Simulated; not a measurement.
Structure relaxation of CuTe

All numbers below come from DFT PBE, scalar-relativistic, plane waves, PAW. Cutoff 420 eV, Γ-centred k mesh, Gaussian smearing, no spin polarisation in the final step.

CuTe was placed on the NaTl (B32) structure type (Fd-3m, No. 227), with Cu in place of Na, Te in place of Tl, at a guessed volume.

```
CELL_PARAMETERS angstrom
0.00000 3.50464 3.50464
3.50464 0.00000 3.50464
3.50464 3.50464 0.00000
ATOMIC_POSITIONS crystal
Cu 0.50000 0.50000 0.50000
Cu 0.75000 0.75000 0.75000
Te 0.00000 0.00000 0.00000
Te 0.25000 0.25000 0.25000
```

Cell and atoms relax at zero pressure; the relaxation can't lower the symmetry of the start.

Energies over the elements count from the elements' standard structures at the same level, with no empirical corrections.

(1) Which crystal results?

(2) What are its volume, energy, density and gap?

Results:

(1) It keeps Fd-3m (No. 227). The result has the NaTl (B32) structure. Conventional cell: a = 6.979 Å. Cu has 4 Cu at 3.02 Å, 4 Te at 3.02 Å and 6 Te at 3.49 Å; Te is coordinated by 4 Cu at 3.02 Å, 4 Te at 3.02 Å and 6 Cu at 3.49 Å.

Space group Fd-3m:1 (No. 227). a = 6.979 Å, b = 6.979 Å, c = 6.979 Å, α = 90.00°, β = 90.00°, γ = 90.00°
```tsv
atom	site	symmetry	x	y	z
Cu	8b	-43m	0.0000	0.0000	0.5000
Te	8a	-43m	0.5000	0.0000	0.5000
```

(2) The volume per atom is 21.24 Å³. The density is 7.47 g/cm³. The energy over the elements is 0.63 eV/atom and the gap on the 12×12×12 mesh is 0 eV (a metal).

The final run used a 12×12×12 mesh on its 4-atom cell and 0.10 eV smearing. For metals, differences of a few meV/atom aren't resolved. Spin–orbit coupling is left out. Symmetry constrained the relaxation, so the result can be a saddle point. The steps took of the order of 80 core-seconds in all.

Cost: 2 runs of about 1.3 core-minutes in all, on Arm Neoverse V1 (shared hosts).